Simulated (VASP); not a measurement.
# LiSe6 (P6/mmm) in VASP: a series of runs

Runs on LiSe6. Level: PBE+D3(BJ). Tasks: single point.

Program: VASP 6.6.1. These are calculated values, not measurements. Logs are shortened: lines on timing, memory, paths and dates and some standing lists are left out, and cuts for length are marked.

### Step 1. The crystal as given

It takes space group P6/mmm (No. 191, hexagonal). The conventional cell has a = 6.717 Å, b = 6.717 Å, c = 2.200 Å, α = 90.00°, β = 90.00°, γ = 120.00°. Li (site symmetry 6/mmm) is surrounded by 2 Li at 2.20 Å and 12 Se at 2.49 Å. Around Se (site symmetry m2m) lie 5 Se at 2.20 to 2.24 Å and 2 Li at 2.49 Å.

The cell was built by a generator and needn't be a form met in nature.

### Step 2. Single point, PBE+D3(BJ)

Contents of INCAR:

```
SYSTEM = LiSe6
  PREC = Accurate
  ENCUT = 520
  EDIFF = 1E-6
  ISMEAR = 0
  SIGMA = 0.1
  LREAL = .FALSE.
  LASPH = .TRUE.
  NELM = 100
  ALGO = Normal
  ISIF = 2
  LWAVE = .FALSE.
  LCHARG = .TRUE.
  GGA = PE
  IVDW = 12
  LELF = .TRUE.
  LVHAR = .TRUE.
  NBANDS = 28
```

Contents of KPOINTS:

```
Automatic mesh
0
G
  3 3 8
  0 0 0
```

Contents of POSCAR:

```
LiSe6
1.0
    6.7167599800      0.0000000000      0.0000000000
   -3.3583799900      5.8168847700      0.0000000000
    0.0000000000      0.0000000000      2.2000000000
Li Se
1 6
Direct
    0.0000000000      0.0000000000      0.5000000000
    0.3333333300      0.3333333300      0.0000000000
    0.0000000000      0.6666666700      0.0000000000
    0.6666666700      0.0000000000      0.0000000000
    0.0000000000      0.3333333300      0.0000000000
    0.6666666700      0.6666666700      0.0000000000
    0.3333333300      0.0000000000      0.0000000000
```

Potentials or basis: VASP PAW PBE potentials, release 64 (Li_sv, Se).

Command:

```bash
$ cat potpaw_PBE.64/Li_sv/POTCAR potpaw_PBE.64/Se/POTCAR > POTCAR
$ mpirun -np 1 vasp_std > vasp.out
```

OUTCAR:

```text
SYSTEM = LiSe6
   PREC = Accurate
   ENCUT = 520
   EDIFF = 1E-6
   ISMEAR = 0
   LREAL = .FALSE.
   LASPH = .TRUE.
   NELM = 100
   ISIF = 2
   GGA = PE
   IVDW = 12
 IVDW          = 12

 ion  position               nearest neighbor table
   1  0.000  0.000  0.500-   2 2.49   3 2.49   5 2.49   6 2.49   2 2.49   3 2.49   5 2.49   6 2.49
                             4 2.49   4 2.49   7 2.49   7 2.49
   2  0.333  0.333  0.000-   7 2.24   5 2.24   6 2.24   1 2.49   1 2.49
   3  0.000  0.667  0.000-   7 2.24   6 2.24   5 2.24   1 2.49   1 2.49
   4  0.667  0.000  0.000-   5 2.24   6 2.24   7 2.24   1 2.49   1 2.49
   5  0.000  0.333  0.000-   4 2.24   2 2.24   3 2.24   1 2.49   1 2.49
   6  0.667  0.667  0.000-   4 2.24   3 2.24   2 2.24   1 2.49   1 2.49
   7  0.333  0.000  0.000-   2 2.24   3 2.24   4 2.24   1 2.49   1 2.49

  LATTYP: Found a hexagonal cell.
 ALAT       =     6.7167599800
 C/A-ratio  =     0.3275388739

  Lattice vectors:

 A1 = (   6.7167599800,   0.0000000000,   0.0000000000)
 A2 = (  -3.3583799900,   5.8168847700,   0.0000000000)
 A3 = (   0.0000000000,   0.0000000000,   2.2000000000)

Analysis of symmetry for initial positions (statically):
=====================================================================
 Subroutine PRICEL returns:
 Original cell was already a primitive cell.

 Routine SETGRP: Setting up the symmetry group for a
 hexagonal supercell.

 Subroutine GETGRP returns: Found 24 space group operations
 (whereof 24 operations were pure point group operations)
 out of a pool of 24 trial point group operations.

The static configuration has the point symmetry D_6h.

Analysis of symmetry for dynamics (positions and initial velocities):
=====================================================================
 Subroutine PRICEL returns:
 Original cell was already a primitive cell.

 Routine SETGRP: Setting up the symmetry group for a
 hexagonal supercell.

 Subroutine GETGRP returns: Found 24 space group operations
 (whereof 24 operations were pure point group operations)
 out of a pool of 24 trial point group operations.

The dynamic configuration has the point symmetry D_6h.

 Subroutine INISYM returns: Found 24 space group operations
 (whereof 24 operations are pure point group operations),
 and found     1 'primitive' translations

----------------------------------------------------------------------------------------

                                     Primitive cell

  volume of cell :      85.9554

  direct lattice vectors                    reciprocal lattice vectors
     6.716759980  0.000000000  0.000000000     0.148881306  0.085956662  0.000000000
    -3.358379990  5.816884770  0.000000000     0.000000000  0.171913325  0.000000000
     0.000000000  0.000000000  2.200000000     0.000000000  0.000000000  0.454545455

  length of vectors
     6.716759980  6.716759977  2.200000000     0.171913325  0.171913325  0.454545455

  position of ions in fractional coordinates (direct lattice)
     0.000000000  0.000000000  0.500000000
     0.333333330  0.333333330  0.000000000
     0.000000000  0.666666670  0.000000000
     0.666666670  0.000000000  0.000000000
     0.000000000  0.333333330  0.000000000
     0.666666670  0.666666670  0.000000000
     0.333333330  0.000000000  0.000000000

  ion indices of the primitive-cell ions
   primitive index   ion index
                 1           1
                 2           2
                 3           3
                 4           4
                 5           5
                 6           6
                 7           7

----------------------------------------------------------------------------------------

 KPOINTS: Automatic mesh

Automatic generation of k-mesh.
 Grid dimensions read from file:
 generate k-points for:    3    3    8

 Generating k-lattice:

  Cartesian coordinates                     Fractional coordinates (reciprocal lattice)
     0.049627102  0.028652221  0.000000000     0.333333333  0.000000000  0.000000000
     0.000000000  0.057304442  0.000000000     0.000000000  0.333333333  0.000000000
     0.000000000  0.000000000  0.056818182     0.000000000  0.000000000  0.125000000

  Length of vectors
     0.057304442  0.057304442  0.056818182

  Shift w.r.t. Gamma in fractional coordinates (k-lattice)
     0.000000000  0.000000000  0.000000000

 Subroutine IBZKPT returns following result:
 ===========================================

 Found     15 irreducible k-points:

 Following reciprocal coordinates:
            Coordinates               Weight
  0.000000  0.000000  0.000000      1.000000
  0.333333  0.000000  0.000000      6.000000
  0.333333  0.333333  0.000000      2.000000
  0.000000  0.000000  0.125000      2.000000
  0.333333  0.000000  0.125000     12.000000
  0.333333  0.333333  0.125000      4.000000
  0.000000  0.000000  0.250000      2.000000
  0.333333  0.000000  0.250000     12.000000
  0.333333  0.333333  0.250000      4.000000
  0.000000  0.000000  0.375000      2.000000
  0.333333  0.000000  0.375000     12.000000
  0.333333  0.333333  0.375000      4.000000
  0.000000  0.000000  0.500000      1.000000
  0.333333  0.000000  0.500000      6.000000
  0.333333  0.333333  0.500000      2.000000
   k-points           NKPTS =     15   k-points in BZ     NKDIM =     15   number of bands    NBANDS=     28
   number of dos      NEDOS =    301   number of ions     NIONS =      7
   total plane-waves  NPLWV =  40000
   dimension x,y,z NGX =    50 NGY =   50 NGZ =   16
   dimension x,y,z NGXF=   100 NGYF=  100 NGZF=   32
   ions per type =               1   6
   NGX,Y,Z   is equivalent  to a cutoff of  12.38, 12.38, 12.09 a.u.
   NGXF,Y,Z  is equivalent  to a cutoff of  24.75, 24.75, 24.18 a.u.
 SYSTEM =  LiSe6
   PREC   = accura    normal or accurate (medium, high low for compatibility)
   ISTART =      0    job   : 0-new  1-cont  2-samecut
   ICHARG =      2    charge: 1-file 2-atom 10-const
   ISPIN  =      1    spin polarized calculation?
   LNONCOLLINEAR =      F non collinear calculations
   LSORBIT =      F    spin-orbit coupling
   LASPH  =      T    aspherical Exc in radial PAW
   ENCUT  =  520.0 eV  38.22 Ry    6.18 a.u.  12.49 12.49  4.09*2*pi/ulx,y,z
   NELM   =    100;   NELMIN=  2; NELMDL= -5     # of ELM steps
   EDIFF  = 0.1E-05   stopping-criterion for ELM
   LREAL  =      F    real-space projection
   EDIFFG = 0.1E-04   stopping-criterion for IOM
   NSW    =      0    number of steps for IOM
   IBRION =     -1    ionic relax: 0-MD 1-quasi-New 2-CG
   NFREE  =      0    steps in history (QN), initial steepest desc. (CG)
   ISIF   =      2    stress and relaxation
   ISYM   =      2    0-nonsym 1-usesym 2-fastsym
   POTIM  = 0.5000    time-step for ionic-motion
   TEBEG  =    0.0;   TEEND  =   0.0 temperature during run
   PSTRESS=    0.0 pullay stress
   NELECT =      39.0000    total number of electrons
   NUPDOWN=      -1.0000    fix difference up-down
   EMIN   =  10.00;   EMAX   =-10.00  energy-range for DOS
   EFERMI =   0.00;   METHOD = LEGACY
   ISMEAR =     0;   SIGMA  =   0.10  broadening in eV -4-tet -1-fermi 0-gaus
   EFERMI_NEDOS =   21; number of points for ismear=-14 and -15
   IALGO  =     38    algorithm
   IMIX   =      4    mixing-type and parameters
     AMIX     =   0.40;   BMIX     =  1.00
     AMIX_MAG =   1.60;   BMIX_MAG =  1.00
  volume/ion in A,a.u.               =      12.28        82.87
  Fermi-wavevector in a.u.,A,eV,Ry     =   1.257975  2.377228 21.531238  1.582501
  Thomas-Fermi vector in A             =   2.391608
   LORBIT       =      0    0 simple, 1 ext, 2 COOP (PROOUT), +10 PAW based schemes
   GGA     = PE    functional components
   LHFCALC =     F    Hartree Fock is set to
   AEXX    =    0.0000 exact exchange contribution
   IVDW    =    12    specifies the selected vdW correction
   LEPSILON=     F    determine dielectric tensor
   LRPA    =     F    only Hartree local field effects (RPA)
 non-spin polarized calculation
 Gauss-broadening in eV      SIGMA  =   0.10
  energy-cutoff  :      520.00
  volume of cell :       85.96
 maximum number of plane-waves:      2348
 NGX is ok and might be reduce to    50
   NGX = 25   NGY = 25   NGZ =  9

 number of electron      39.0000017 magnetization

 Free energy of the ion-electron system (eV)
  ---------------------------------------------------
  ext. energy  EPLUGINS =         0.00000000
  ---------------------------------------------------
  free energy    TOTEN  =         0.08701673 eV

  energy without entropy =        0.10254699  energy(sigma->0) =        0.09478186

 E-fermi :  12.5722     XC(G=0): -12.1502

 val. band max:       12.5622962193   @ k =   0.3333   0.0000   0.5000
 cond. band min:      12.6991066790   @ k =   0.3333   0.0000   0.5000
 fundamental gap:      0.1368104597
 Fermi energy:        12.5722264034

 k-point     1 :       0.0000    0.0000    0.0000
  band No.  band energies     occupation
      1     -35.4775      2.00000
      2     -10.9600      2.00000
      3      -8.2433      2.00000
      4      -8.2433      2.00000
      5      -7.9451      2.00000
      6      -7.9451      2.00000
[... 20 lines left out ...]
     27      20.3933      0.00000
     28      21.2406      0.00000

 k-point     2 :       0.3333    0.0000    0.0000
  band No.  band energies     occupation
      1     -35.4776      2.00000
      2     -10.5823      2.00000
      3      -9.5244      2.00000
      4      -9.0326      2.00000
      5      -7.0532      2.00000
      6      -6.2723      2.00000
[... 20 lines left out ...]
     27      20.8236      0.00000
     28      21.2031      0.00000

 k-point     3 :       0.3333    0.3333    0.0000
  band No.  band energies     occupation
      1     -35.4775      2.00000
      2      -9.9095      2.00000
      3      -9.8653      2.00000
      4      -9.8653      2.00000
      5      -5.6972      2.00000
      6      -5.6972      2.00000
[... 337 lines left out ...]
      3      -3.1090      2.00000
      4      -2.5425      2.00000
      5      -1.1684      2.00000
      6      -0.6126      2.00000
[... 20 lines left out ...]
     27      15.3127      0.00000
     28      16.2647      0.00000

 k-point    15 :       0.3333    0.3333    0.5000
  band No.  band energies     occupation
      1     -35.3029      2.00000
      2      -3.6506      2.00000
      3      -3.4149      2.00000
      4      -3.4149      2.00000
      5      -0.5688      2.00000
      6      -0.5688      2.00000
[... 20 lines left out ...]
     27      15.7276      0.00000
     28      15.7280      0.00000

------------------------ aborting loop because EDIFF is reached ----------------------------------------

 Edisp (eV)   -4.44715

 E8    (eV) :    -1.8279

  FORCE on cell =-STRESS in cart. coord.  units (eV):
  Direction    XX          YY          ZZ          XY          YZ          ZX
  --------------------------------------------------------------------------------------
  -------------------------------------------------------------------------------------
  Total      69.04654    69.04654    81.69251     0.00000     0.00000     0.00000
  in kB    1287.00285  1287.00285  1522.71923     0.00000     0.00000     0.00000
  external pressure =     1365.57 kB  Pullay stress =        0.00 kB

 VOLUME and BASIS-vectors are now :
 -----------------------------------------------------------------------------
  energy-cutoff  :      520.00
  volume of cell :       85.96
      direct lattice vectors                 reciprocal lattice vectors
     6.716759980  0.000000000  0.000000000     0.148881306  0.085956662  0.000000000
    -3.358379990  5.816884770  0.000000000     0.000000000  0.171913325  0.000000000
     0.000000000  0.000000000  2.200000000     0.000000000  0.000000000  0.454545455

 POSITION                                       TOTAL-FORCE (eV/Angst)
 -----------------------------------------------------------------------------------
      0.00000      0.00000      1.10000         0.000000     -0.000000      0.000000
      1.11946      1.93896      0.00000         0.589478      1.021006      0.000000
     -2.23892      3.87792      0.00000         0.589478     -1.021006      0.000000
      4.47784      0.00000      0.00000        -1.178957     -0.000000      0.000000
     -1.11946      1.93896      0.00000        -0.589478      1.021006     -0.000000
      2.23892      3.87792      0.00000        -0.589478     -1.021006      0.000000
      2.23892      0.00000      0.00000         1.178957     -0.000000      0.000000
 -----------------------------------------------------------------------------------
    total drift:                               -0.000000      0.000000     -0.000000

  FREE ENERGIE OF THE ION-ELECTRON SYSTEM (eV)
  ---------------------------------------------------
  free  energy   TOTEN  =        -4.3601372468 eV

  energy  without entropy=       -4.3446069856  energy(sigma->0) =       -4.35237212
```

Run time: 31 s. Hardware: 1 thread of Intel Xeon Platinum 8488C (Sapphire Rapids), shared host; peak memory 0.19 GiB.

What came out:

| Item | Value |
| --- | --- |
| Free energy | -4.3601 eV |
| Largest force | 1.179 eV/Å |
| Band gap on the k mesh | none (metal or under the smearing width) |
| Dispersion energy per atom | -0.635 eV |

Forces on the atoms (eV/Å):
```
Li   0.000  0.000  0.000
Se   0.589  1.021  0.000
Se   0.589 -1.021  0.000
Se  -1.179  0.000  0.000
Se  -0.589  1.021  0.000
Se  -0.589 -1.021  0.000
Se   1.179  0.000  0.000
```

Levels at points of the mesh, in eV from the Fermi level:
```csv
k point,band 15,band 16,band 17,band 18,band 19,band 20,band 21,band 22,band 23,band 24
"(0.00, 0.00, 0.00)",-4.54,-4.29,-4.29,0.51,0.74,2.26,3.63,4.05,5.09,7.64
"(0.00, 0.00, 0.50)",-6.17,-6.09,-6.09,-1.00,-0.82,0.25,0.25,1.41,1.41,1.58
```

Caveat: the k mesh is coarse (spacing up to 0.36 Å⁻¹), so the values aren't converged; the cutoff is under 1.25 times the usual one of these potentials, so pressure, stress and relaxed cells hold a basis-set (Pulay) error; the pressure on the cell as given is tens of GPa; pairwise dispersion overbinds metals, which lowers pressure and volume; forces of over 1 eV/Å show positions far from the minimum, so gaps and moduli don't describe the material at rest.

### Step 3. Single point, PBE+D3(BJ)

This run uses another cell than the first one, of 24.51 Å³/atom, 1.996 times its volume.

Contents of INCAR:

```
PREC = Accurate ; ENCUT = 520
EDIFF = 1E-6 ; ISMEAR = 0
SIGMA = 0.1 ; LREAL = F
LASPH = T ; NELM = 100
ALGO = Normal ; ISIF = 2
LWAVE = F ; LCHARG = F
GGA = PE ; IVDW = 12
NBANDS = 28
```

Contents of KPOINTS:

```
regular mesh
0
Gamma
  3 3 8
```

Contents of POSCAR:

```
LiSe6
1.0
    8.6282152025      0.0000000000      0.0000000000
   -4.3141076013      7.4722535547      0.0000000000
    0.0000000000      0.0000000000      2.6608298283
Li Se
1 6
Direct
    0.0000000000      0.0000000000      0.5000000000
    0.3262000393      0.3262000393      0.0000000000
    0.0000000000      0.6737999607      0.0000000000
    0.6737999607      0.0000000000      0.0000000000
    0.0000000000      0.3262000393      0.0000000000
    0.6737999607      0.6737999607      0.0000000000
    0.3262000393      0.0000000000      0.0000000000
```

Potentials or basis: VASP PAW PBE potentials, release 64 (Li_sv, Se).

Command:

```bash
$ cat potpaw_PBE.64/Li_sv/POTCAR potpaw_PBE.64/Se/POTCAR > POTCAR
$ mpirun -np 1 vasp_std > vasp.out
```

It took 50 s on 1 thread of Intel Xeon Platinum 8488C (Sapphire Rapids), shared host; peak memory 0.29 GiB.

The run converged. Its results:

```
Free energy                : -24.5940 eV
Largest force              : 0.017 eV/Å
Band gap on the k mesh     : none (metal or under the smearing width)
Dispersion energy per atom : -0.308 eV
```

Forces on the atoms (eV/Å):
```
Li   0.000  0.000  0.000
Se  -0.008 -0.014  0.000
Se  -0.008  0.014  0.000
Se   0.017  0.000  0.000
Se   0.008 -0.014  0.000
Se   0.008  0.014  0.000
Se  -0.017  0.000  0.000
```

Levels at points of the mesh, in eV from the Fermi level:
| k point | band 16 | band 17 | band 18 | band 19 | band 20 | band 21 | band 22 | band 23 |
| --- | --- | --- | --- | --- | --- | --- | --- | --- |
| (0.00, 0.00, 0.00) | -1.54 | -1.54 | 0.68 | 1.21 | 2.00 | 3.36 | 3.91 | 4.07 |
| (0.00, 0.00, 0.50) | -2.69 | -2.69 | -0.71 | -0.71 | -0.20 | -0.20 | 0.99 | 0.99 |

Caveat: the cutoff is under 1.25 times the usual one of these potentials, so pressure, stress and relaxed cells hold a basis-set (Pulay) error; pairwise dispersion overbinds metals, which lowers pressure and volume.
